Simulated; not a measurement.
# NaScSe2 (NaFeO2 type): how the settings move a single-point run

How sensitive is a single-point run of NaScSe2 (NaFeO2 type) to its settings? A reference run comes first, then five runs with altered input.

Method: reference: DFT PBE, scalar-relativistic, plane waves, PAW.

3 further runs of the same task are left out: 3 that didn't finish.

## 1. The system as given

Symmetry: R-3m, No. 166, trigonal system. The conventional cell has a = 3.941 Å, b = 3.941 Å, c = 20.885 Å, α = 90.00°, β = 90.00°, γ = 120.00°. Na (site symmetry -3m) is surrounded by 6 Se at 3.01 Å. Sc (site symmetry -3m) has 6 Se at 2.73 Å as nearest neighbours. Se (site symmetry 3m) is surrounded by 3 Sc at 2.73 Å and 3 Na at 3.01 Å.

Coordinates:

```
Na Sc Se
1.0
     1.97034    1.13758    6.96171
    -1.97034    1.13758    6.96171
     0.00000   -2.27516    6.96171
Na Sc Se
1 1 2
Cartesian
  0.0000 0.0000 10.4426
  0.0000 0.0000 0.0000
  0.0000 0.0000 5.4446
  0.0000 0.0000 15.4405
```

## 2. The reference run

File input.yaml:

```yaml
crystal:
  lattice:
    - [1.9703425531, 1.1375778034, 6.9617117481]
    - [-1.9703425531, 1.1375778034, 6.9617117481]
    - [0.0, -2.2751556069, 6.9617117481]
  atoms:
    - { symbol: Na, position: [0.5, 0.5, 0.5] }
    - { symbol: Sc, position: [0.0, 0.0, 0.0] }
    - { symbol: Se, position: [0.2606927287, 0.2606927287, 0.2606927287] }
    - { symbol: Se, position: [0.7393072713, 0.7393072713, 0.7393072713] }
basis:
  ecutwfc: 420
  ecutrho_ratio: 4
kpoints:
  mp_grid: { grid: [10, 10, 10] }
  band_path:
    path:
      - [[0.0, 0.0, 0.0], [0.5, 0.5, 0.5], [0.81553256, 0.18446744, 0.5]]
      - [[0.5, -0.18446744, 0.18446744], [0.5, 0.0, 0.0], [0.0, 0.0, 0.0], [0.34223372, -0.34223372, 0.0]]
      - [[0.65776628, 0.0, 0.34223372], [0.5, 0.0, 0.5], [0.0, 0.0, 0.0]]
    npoints: 14
hamiltonian:
  xc: pbe
scf:
  occupations: { method: gaussian, width: 0.05 }
  n_extra_bands: 17
output:
  forces: true
  stress: true
  eigenvalues: true
  populations: true
  dos: { projected: true, de: 0.02, nscf_kmesh: { grid: [15, 15, 15] } }
  bader: true
  write_density: true
  write_potential: true
  elf: true
  volumetric_format: npy
```

Run with:

```
> dft run input.yaml --threads 2 --pin off --max-ram 2662MiB --backend cpu --events-out ev --progress --plain --runs-dir out
```

The main lines of its log:

```text
[...]
Basis set: ecut = 420 eV, 1835 PW (Γ), FFT grids on a1−a2, a2, −a2+a3, exchange–correlation on 54×100×54 points (8 copies of the dense FFT grid, shifted against one another)
[...]
k-points: 116 of 1000
[...]
SCF iter   1: F=—  HF=-14566.746886 eV  |F-HF|=—  |Δ(HF+E_count)|=         —  Δρ=6.84e-4  dr2=3.56e-4  ethr=1.77e-3  ⟨swp⟩=5.4  Hψ=20542  notcnv=0  defer=373
preconditioner: auto → Resta (q_TF=auto, 2.474 Å⁻¹)  ε∞=2.6  [insulator: Δε(μ)=1.285 eV  Ē_g=12.043 eV  σ=0.050 eV  W_gap=1.00  n_scr=28 (ndim 8)  ℏωp=15.4 eV  f_vac=0.055  D(μ)=0.00/eV (n_scr^D=0)  ε∞_Penn≈2.6]
SCF iter   2: F=—  HF=-14566.746800 eV  |F-HF|=—  |Δ(HF+E_count)|=   8.58e-5  Δρ=3.38e-4  dr2=7.66e-5  ethr=6.84e-7  ⟨swp⟩=2.0  Hψ=8784  notcnv=0  defer=590
[...]
SCF iter   5: F=—  HF=-14566.746877 eV  |F-HF|=—  |Δ(HF+E_count)|=   3.22e-6  Δρ=2.18e-5  dr2=9.45e-7  ethr=6.00e-9  ⟨swp⟩=2.0  Hψ=4649  notcnv=0  defer=590
SCF iter   6: F=-14566.746877 eV  HF=-14566.746877 eV  |F-HF|=3.17e-8  |Δ(HF+E_count)|=   9.13e-8  Δρ=7.38e-6  dr2=4.02e-8  ethr=1.92e-10  ⟨swp⟩=11.5  Hψ=35139  notcnv=0
[...]
SCF converged after 6 iterations
Free energy (F): -14566.746877 eV
[...]
E sigma→0 (E₀):  -14566.746877 eV
Fermi energy:    7.654456 eV
[...]
  P = ⅓ Tr σ = -0.0050 GPa (-0.050 kbar)
[...]
```

Run time: 52 s. Hardware: 2 threads of Arm Neoverse V2, shared host; peak memory 0.96 GiB.

## 3. Changed: n_extra_bands 16, mixing.algorithm broyden, mixing.beta 0.05, chi_scale 0.3

File input.yaml:

```yaml
crystal:
  lattice:
    - [1.970342553105, 1.137577803414, 6.961711748103]
    - [-1.970342553105, 1.137577803414, 6.961711748103]
    - [0.0, -2.275155606878, 6.961711748095]
  atoms:
    - { symbol: Na, position: [0.5, 0.5, 0.5] }
    - { symbol: Sc, position: [0.0, 0.0, 0.0] }
    - { symbol: Se, position: [0.2606927287, 0.2606927287, 0.2606927287] }
    - { symbol: Se, position: [0.7393072713, 0.7393072713, 0.7393072713] }
basis:
  ecutwfc: 420
  ecutrho_ratio: 4
kpoints:
  mp_grid: { grid: [10, 10, 10] }
hamiltonian:
  xc: pbe
scf:
  occupations: { method: gaussian, width: 0.05 }
  n_extra_bands: 16
  mixing: { algorithm: broyden, beta: 0.05 }
  initial_density: { chi_scale: 0.3 }
output:
  forces: true
  stress: true
  write_density: true
  write_potential: true
  elf: true
  volumetric_format: npy
```

Run with:

```
> dft run input.yaml --threads 2 --pin off --max-ram 2662MiB --backend cpu --events-out ev --progress --plain --runs-dir out
```

The log of the run (excerpt; [...] marks lines left out):

```text
Warning: RAYON_NUM_THREADS=2 ignored (pool sized by the plan → 2); use --threads N
[...]
scf.n_extra_bands = 16 over 26 filled bands (N_el = 52.0): the run solves 42 bands
[...]
Pseudopotentials: kind: paw
Pseudopotential: Na, paw, valence charge 9, recommended cutoff 420 eV (normal), Na.paw
Pseudopotential: Sc, paw, valence charge 11, recommended cutoff 420 eV (normal), Sc.paw
Pseudopotential: Se, paw, valence charge 16, recommended cutoff 420 eV (normal), Se.paw
Functional definition: PBE
[...]
Crystal: 4 atoms, lattice volume = 93.625 Å³
Basis set: ecut = 420 eV, 1835 PW (Γ), FFT grids on a1−a2, a2, −a2+a3, exchange–correlation on 54×100×54 points (8 copies of the dense FFT grid, shifted against one another)
Bands: 42, of which v1, the nominal top of the filled ones, is band 26 counted from 1 (25 counted from 0)
Symmetry: 12 space group operations
Space group: R-3m (ITA 166), of the structure as read, at distance tolerance 4.5e-5 Å
k-points: 116 of 1000
[...]
SCF iter   1: F=—  HF=-14596.520783 eV  |F-HF|=—  |Δ(HF+E_count)|=         —  Δρ=4.35e-1  dr2=3.29e2  ethr=3.10e-3  ⟨swp⟩=5.5  Hψ=18733  notcnv=0  defer=100
[...]
SCF iter  26: F=-14566.746877 eV  HF=-14566.746877 eV  |F-HF|=8.36e-9  |Δ(HF+E_count)|=   3.85e-7  Δρ=2.87e-6  dr2=3.17e-9  ethr=1.92e-10  ⟨swp⟩=5.3  Hψ=24818  notcnv=0
[...]
SCF converged after 26 iterations
Stability not checked: this state was not tested for a lower state beside it, because the mixer in use, unlike msr1, does not test its closes by its own steps (another_mixer; see scf.mixing.algorithm and scf.lower_state_search)
Free energy (F): -14566.746877 eV
[...]
E sigma→0 (E₀):  -14566.746877 eV
Fermi energy:    7.654462 eV
[...]
--- Forces (eV/Å), atoms counted from 1 ---
  atom   1  Na     0.00000000     0.00000000    -0.00000000
  atom   2  Sc    -0.00000000     0.00000000     0.00000000
  atom   3  Se     0.00000000    -0.00000000     0.00001163
  atom   4  Se     0.00000000     0.00000000    -0.00001163
[...]
--- Stress (GPa, compression-positive) ---
       -0.003545      -0.000000       0.000000
        0.000000      -0.003545       0.000000
        0.000000       0.000000      -0.007654
  P = ⅓ Tr σ = -0.0049 GPa (-0.049 kbar)
--- Band table (eV; the first three rows and the last of 116) ---
[...]
```

Wall time 33 s (2 threads of Arm Neoverse V2, shared host); peak memory 0.57 GiB.

Same state: the changed band count, mixing and start leaves the energy within 0.5 meV/atom.

## 4. Changed: ecutwfc 36.7 Ry, dr2_threshold 1.0e-11

File input.yaml:

```yaml
crystal:
  lattice:
    - [1.970342553105, 1.137577803414, 6.961711748103]
    - [-1.970342553105, 1.137577803414, 6.961711748103]
    - [0.0, -2.275155606878, 6.961711748095]
  atoms:
    - { symbol: Na, position: [0.5, 0.5, 0.5] }
    - { symbol: Sc, position: [0.0, 0.0, 0.0] }
    - { symbol: Se, position: [0.2606927287, 0.2606927287, 0.2606927287] }
    - { symbol: Se, position: [0.7393072713, 0.7393072713, 0.7393072713] }
basis:
  ecutwfc: "36.7 Ry"
  ecutrho_ratio: 4
kpoints:
  mp_grid: { grid: [10, 10, 10] }
hamiltonian:
  xc: pbe
scf:
  occupations: { method: gaussian, width: 0.05 }
  convergence: { dr2_threshold: 1.0e-11 }
output:
  forces: true
  stress: true
```

Run with:

```
> dft run input.yaml --threads 2 --pin off --max-ram 2662MiB --backend cpu --events-out ev --progress --plain --runs-dir out
```

The log of the run (excerpt; [...] marks lines left out):

```text
Warning: RAYON_NUM_THREADS=2 ignored (pool sized by the plan → 2); use --threads N
[...]
[... 5 set-up lines as earlier in the session ...]
[...]
Crystal: 4 atoms, lattice volume = 93.625 Å³
Basis set: ecut = 499.3289376138798 eV, 2359 PW (Γ), FFT grids on a1−a3, a2−a3, a3, exchange–correlation on 60×60×108 points (8 copies of the dense FFT grid, shifted against one another)
Bands: 30, of which v1, the nominal top of the filled ones, is band 26 counted from 1 (25 counted from 0)
[... 2 set-up lines as earlier in the session ...]
k-points: 116 of 1000
[...]
SCF iter   1: F=—  HF=-14566.747792 eV  |F-HF|=—  |Δ(HF+E_count)|=         —  Δρ=7.04e-4  dr2=3.64e-4  ethr=1.77e-3  ⟨swp⟩=6.0  Hψ=12136  notcnv=0
[...]
SCF iter  10: F=-14566.748468 eV  HF=-14566.748468 eV  |F-HF|=3.64e-12  |Δ(HF+E_count)|=  7.28e-12  Δρ=6.13e-8  dr2=2.72e-12  ethr=1.00e-12  ⟨swp⟩=5.0  Hψ=13911  notcnv=0
[...]
SCF converged after 10 iterations
Free energy (F): -14566.748468 eV
[...]
E sigma→0 (E₀):  -14566.748468 eV
Fermi energy:    7.654441 eV
[...]
--- Forces (eV/Å), atoms counted from 1 ---
  atom   1  Na     0.00000000     0.00000000    -0.00000000
  atom   2  Sc    -0.00000000     0.00000000     0.00000000
  atom   3  Se     0.00000000    -0.00000000     0.00055488
  atom   4  Se     0.00000000     0.00000000    -0.00055488
[...]
--- Stress (GPa, compression-positive) ---
       -0.003826       0.000000       0.000000
        0.000000      -0.003826       0.000000
        0.000000       0.000000      -0.007384
  P = ⅓ Tr σ = -0.0050 GPa (-0.050 kbar)
```

It took 14 s on 2 threads of Arm Neoverse V2, shared host; peak memory 0.58 GiB.

Changing the cutoff and convergence setting leaves the energy as it was (-0.4 meV/atom).

## 5. Changed: mixing.algorithm broyden, mixing.beta 0.1, mixing.ndim 2, preconditioner kerker

File input.yaml:

```yaml
crystal:
  lattice:
    - [1.970342553105, 1.137577803414, 6.961711748103]
    - [-1.970342553105, 1.137577803414, 6.961711748103]
    - [0.0, -2.275155606878, 6.961711748095]
  atoms:
    - { symbol: Na, position: [0.5, 0.5, 0.5] }
    - { symbol: Sc, position: [0.0, 0.0, 0.0] }
    - { symbol: Se, position: [0.2606927287, 0.2606927287, 0.2606927287] }
    - { symbol: Se, position: [0.7393072713, 0.7393072713, 0.7393072713] }
basis:
  ecutwfc: 420
  ecutrho_ratio: 4
kpoints:
  mp_grid: { grid: [10, 10, 10] }
hamiltonian:
  xc: pbe
scf:
  occupations: { method: gaussian, width: 0.05 }
  mixing: { algorithm: broyden, beta: 0.1, ndim: 2, preconditioner: kerker }
output:
  forces: true
  stress: true
```

Run with:

```
> dft run input.yaml --threads 2 --pin off --max-ram 2662MiB --backend cpu --events-out ev --progress --plain --runs-dir out
```

The log of the run (excerpt; [...] marks lines left out):

```text
Warning: RAYON_NUM_THREADS=2 ignored (pool sized by the plan → 2); use --threads N
[...]
[... 5 set-up lines as earlier in the session ...]
[...]
Crystal: 4 atoms, lattice volume = 93.625 Å³
Basis set: ecut = 420 eV, 1835 PW (Γ), FFT grids on a1−a3, a2−a3, a3, exchange–correlation on 54×54×100 points (8 copies of the dense FFT grid, shifted against one another)
Bands: 30, of which v1, the nominal top of the filled ones, is band 26 counted from 1 (25 counted from 0)
[... 2 set-up lines as earlier in the session ...]
k-points: 116 of 1000
[...]
SCF iter  10: F=-14566.746877 eV  HF=-14566.746877 eV  |F-HF|=1.41e-8  |Δ(HF+E_count)|=   2.37e-7  Δρ=7.45e-6  dr2=3.66e-8  ethr=1.92e-10  ⟨swp⟩=2.5  Hψ=13670  notcnv=0
[...]
SCF converged after 10 iterations
Stability not checked: this state was not tested for a lower state beside it, because the mixer in use, unlike msr1, does not test its closes by its own steps (another_mixer; see scf.mixing.algorithm and scf.lower_state_search)
Free energy (F): -14566.746877 eV
[...]
E sigma→0 (E₀):  -14566.746877 eV
Fermi energy:    7.654486 eV
[...]
--- Forces (eV/Å), atoms counted from 1 ---
  atom   1  Na     0.00000000     0.00000000     0.00000000
  atom   2  Sc    -0.00000000     0.00000000    -0.00000000
  atom   3  Se     0.00000000    -0.00000000     0.00015305
  atom   4  Se     0.00000000     0.00000000    -0.00015305
[...]
--- Stress (GPa, compression-positive) ---
       -0.003443       0.000000       0.000000
        0.000000      -0.003443       0.000000
        0.000000       0.000000      -0.007638
  P = ⅓ Tr σ = -0.0048 GPa (-0.048 kbar)
```

It took 10 s on 2 threads of Arm Neoverse V2, shared host; peak memory 0.52 GiB.

The changed mixing doesn't alter the result here (within 0.5 meV/atom).

## 6. Variant: mp_grid.grid [8, 8, 8], mp_grid.shift [0.5, 0.5, 0.5], hubbard.sites [{species: Sc, l: d, u_eff: 1.0}], hubbard.double_counting amf

File input.yaml:

```yaml
crystal:
  lattice:
    - [1.970342553105, 1.137577803414, 6.961711748103]
    - [-1.970342553105, 1.137577803414, 6.961711748103]
    - [0.0, -2.275155606878, 6.961711748095]
  atoms:
    - { symbol: Na, position: [0.5, 0.5, 0.5] }
    - { symbol: Sc, position: [0.0, 0.0, 0.0] }
    - { symbol: Se, position: [0.2606927287, 0.2606927287, 0.2606927287] }
    - { symbol: Se, position: [0.7393072713, 0.7393072713, 0.7393072713] }
basis:
  ecutwfc: 420
  ecutrho_ratio: 4
kpoints:
  mp_grid: { grid: [8, 8, 8], shift: [0.5, 0.5, 0.5] }
hamiltonian:
  xc: pbe
  hubbard: { sites: [{ species: Sc, l: d, u_eff: 1.0 }], double_counting: amf }
scf:
  occupations: { method: gaussian, width: 0.05 }
output:
  forces: true
  stress: true
```

Run with:

```
> dft run input.yaml --threads 2 --pin off --max-ram 2662MiB --backend cpu --events-out ev --progress --plain --runs-dir out
```

The log of the run (excerpt; [...] marks lines left out):

```text
Warning: RAYON_NUM_THREADS=2 ignored (pool sized by the plan → 2); use --threads N
[...]
Na: projections on atomic orbitals take those of the free atom [He] 2s2 2p6 3s1, of charge +0.00 (hamiltonian.pseudopotentials.projection_atoms); the dataset's partial waves leave at most 1.8e-8 of an orbital's norm unspanned inside its sphere
Sc: projections on atomic orbitals take those of the free atom [Ne] 3s2 3p6 3d1 4s2, of charge +0.00 (hamiltonian.pseudopotentials.projection_atoms); the dataset's partial waves leave at most 3.7e-7 of an orbital's norm unspanned inside its sphere
Se: projections on atomic orbitals take those of the free atom [Ar] 3d10 4s2 4p4, of charge +0.00 (hamiltonian.pseudopotentials.projection_atoms); the dataset's partial waves leave at most 2.3e-6 of an orbital's norm unspanned inside its sphere
[...]
[... 1 set-up line as earlier in the session ...]
[...]
k-points: 60 of 512
[...]
SCF iter   1: F=—  HF=-14567.875549 eV  |F-HF|=—  |Δ(HF+E_count)|=         —  Δρ=6.08e-2  dr2=4.40e0  ethr=3.10e-3  ⟨swp⟩=5.7  Hψ=6088  notcnv=0
[...]
SCF iter  10: F=-14566.779018 eV  HF=-14566.779018 eV  |F-HF|=4.76e-9  |Δ(HF+E_count)|=   2.26e-8  Δρ=3.94e-6  dr2=2.28e-8  ethr=1.92e-10  ⟨swp⟩=2.2  Hψ=6887  notcnv=0
[...]
SCF converged after 10 iterations
Free energy (F): -14566.779018 eV
[...]
E sigma→0 (E₀):  -14566.779018 eV
Fermi energy:    7.692515 eV
[...]
DFT+U double counting: amf (around mean field; hamiltonian.hubbard.double_counting)
--- Forces (eV/Å), atoms counted from 1 ---
  atom   1  Na    -0.00000000    -0.00000000    -0.00000000
  atom   2  Sc    -0.00000000     0.00000000     0.00000000
  atom   3  Se     0.00000000    -0.00000000     0.00430866
  atom   4  Se     0.00000000     0.00000000    -0.00430866
[...]
--- Stress (GPa, compression-positive) ---
        0.023654       0.000000       0.000000
        0.000000       0.023654       0.000000
       -0.000000       0.000000      -0.017225
  P = ⅓ Tr σ = 0.0100 GPa (0.100 kbar)
Occupation matrices written to <dir>
```

Run time: 7.1 s. Hardware: 2 threads of Arm Neoverse V2, shared host; peak memory 0.55 GiB.

Changing the k-point mesh and Hubbard U moves the energy by -8.0 meV/atom, and the gap on the mesh goes from 1.29 to 1.38 eV. The U term adds an energy of its own, so the shift says nothing about which run is better. A gap read on a mesh depends on which points the mesh holds, and a coarse mesh shifts the density too.

## 7. Variant: n_extra_bands 1

File input.yaml:

```yaml
crystal:
  lattice:
    - [1.970342553105, 1.137577803414, 6.961711748103]
    - [-1.970342553105, 1.137577803414, 6.961711748103]
    - [0.0, -2.275155606878, 6.961711748095]
  atoms:
    - { symbol: Na, position: [0.5, 0.5, 0.5] }
    - { symbol: Sc, position: [0.0, 0.0, 0.0] }
    - { symbol: Se, position: [0.2606927287, 0.2606927287, 0.2606927287] }
    - { symbol: Se, position: [0.7393072713, 0.7393072713, 0.7393072713] }
basis:
  ecutwfc: 420
  ecutrho_ratio: 4
kpoints:
  mp_grid: { grid: [10, 10, 10] }
hamiltonian:
  xc: pbe
scf:
  occupations: { method: gaussian, width: 0.05 }
  n_extra_bands: 1
output:
  forces: true
  stress: true
  write_density: true
  write_potential: true
  elf: true
  volumetric_format: npy
```

Run with:

```
> dft run input.yaml --threads 2 --pin off --max-ram 2662MiB --backend cpu --events-out ev --progress --plain --runs-dir out
```

The log of the run (excerpt; [...] marks lines left out):

```text
Warning: RAYON_NUM_THREADS=2 ignored (pool sized by the plan → 2); use --threads N
[...]
scf.n_extra_bands = 1 over 26 filled bands (N_el = 52.0): the run solves 27 bands
[...]
[... 5 set-up lines as earlier in the session ...]
[...]
Crystal: 4 atoms, lattice volume = 93.625 Å³
Basis set: ecut = 420 eV, 1835 PW (Γ), FFT grids on a1−a2, a2, −a2+a3, exchange–correlation on 54×100×54 points (8 copies of the dense FFT grid, shifted against one another)
Bands: 27, of which v1, the nominal top of the filled ones, is band 26 counted from 1 (25 counted from 0)
[... 2 set-up lines as earlier in the session ...]
k-points: 116 of 1000
[...]
SCF iter   1: F=—  HF=-14566.746109 eV  |F-HF|=—  |Δ(HF+E_count)|=         —  Δρ=6.68e-4  dr2=3.65e-4  ethr=1.77e-3  ⟨swp⟩=5.0  Hψ=10301  notcnv=0
[...]
SCF iter   6: F=-14566.746877 eV  HF=-14566.746877 eV  |F-HF|=7.73e-9  |Δ(HF+E_count)|=   2.27e-7  Δρ=7.45e-6  dr2=7.61e-8  ethr=1.92e-10  ⟨swp⟩=7.7  Hψ=22853  notcnv=0
[...]
SCF converged after 6 iterations
Free energy (F): -14566.746877 eV
[...]
E sigma→0 (E₀):  -14566.746877 eV
Fermi energy:    7.654426 eV
[...]
--- Forces (eV/Å), atoms counted from 1 ---
  atom   1  Na     0.00000000     0.00000000     0.00000000
  atom   2  Sc     0.00000000    -0.00000000     0.00000000
  atom   3  Se     0.00000000    -0.00000000     0.00005982
  atom   4  Se     0.00000000     0.00000000    -0.00005982
[...]
--- Stress (GPa, compression-positive) ---
       -0.003758       0.000000      -0.000000
       -0.000000      -0.003758       0.000000
        0.000000       0.000000      -0.007787
  P = ⅓ Tr σ = -0.0051 GPa (-0.051 kbar)
--- Band table (eV; the first three rows and the last of 116) ---
[... band rows left out ...]
[...]
```

Run time: 11 s. Hardware: 2 threads of Arm Neoverse V2, shared host; peak memory 0.51 GiB.

Energy and cycle count are those of the reference, so the change (band count) left the result and the number of cycles as they were.

## 8. Side by side

| run | ending | energy change | pressure (GPa) | gap (eV) | force (eV/Å) | cycles | time |
| --- | --- | --- | --- | --- | --- | --- | --- |
| reference | converged | 0 | 0.0 | 1.29 | 0.00 | 6 | 52 s |
| 1: n_extra_bands 16, mixing.algorithm broyden, mixing.beta 0.05, chi_scale 0.3 | converged | 0.0 meV/atom | 0.0 | 1.29 | 0.00 | 26 | 33 s |
| 2: ecutwfc 36.7 Ry, dr2_threshold 1.0e-11 | converged | -0.4 meV/atom | 0.0 | 1.29 | 0.00 | 10 | 14 s |
| 3: mixing.algorithm broyden, mixing.beta 0.1, mixing.ndim 2, preconditioner kerker | converged | 0.0 meV/atom | 0.0 | 1.29 | 0.00 | 10 | 10 s |
| 4: mp_grid.grid [8, 8, 8], mp_grid.shift [0.5, 0.5, 0.5], hubbard.sites [{species: Sc, l: d, u_eff: 1.0}], hubbard.double_counting amf | converged | -8.0 meV/atom (U changed: no physical gain or loss) | 0.0 | 1.38 | 0.00 | 10 | 7.1 s |
| 5: n_extra_bands 1 | converged | 0.0 meV/atom | 0.0 | 1.29 | 0.00 | 6 | 11 s |

Times don't compare one to one where runs were asked for different outputs or read a saved state (see the inputs); cycles may leave out searches for a lower state.

Residual by cycle in the longest SCF loop of each run; runs are numbered as in the table. The quantity is the density residual dr2, in eV.

```
cycle  reference   run 1    run 2   run 3   run 4   run 5
    1     3.6e-4     329   3.6e-4  3.6e-4     4.4  3.6e-4
    3     1.0e-5    21.4   1.2e-5  2.3e-4   0.164  2.1e-5
    6     4.0e-8    8.62   1.0e-7  2.4e-6  3.4e-4  7.6e-8
    8          -   0.588  2.7e-10  1.8e-7  3.0e-6       -
   10          -   0.133  2.7e-12  3.7e-8  2.3e-8       -
   12          -  0.0166        -       -       -       -
   15          -  5.3e-4        -       -       -       -
   17          -  4.0e-4        -       -       -       -
   19          -  5.8e-6        -       -       -       -
   21          -  2.2e-6        -       -       -       -
   24          -  1.2e-7        -       -       -       -
   26          -  3.2e-9        -       -       -       -
```

**Reading.** Of the converged runs whose energies compare with the reference's, «ecutwfc 36.7 Ry, dr2_threshold 1.0e-11» moves the energy most (-0.4 meV/atom). A changed U is a change of model: its shifts are not errors of convergence.
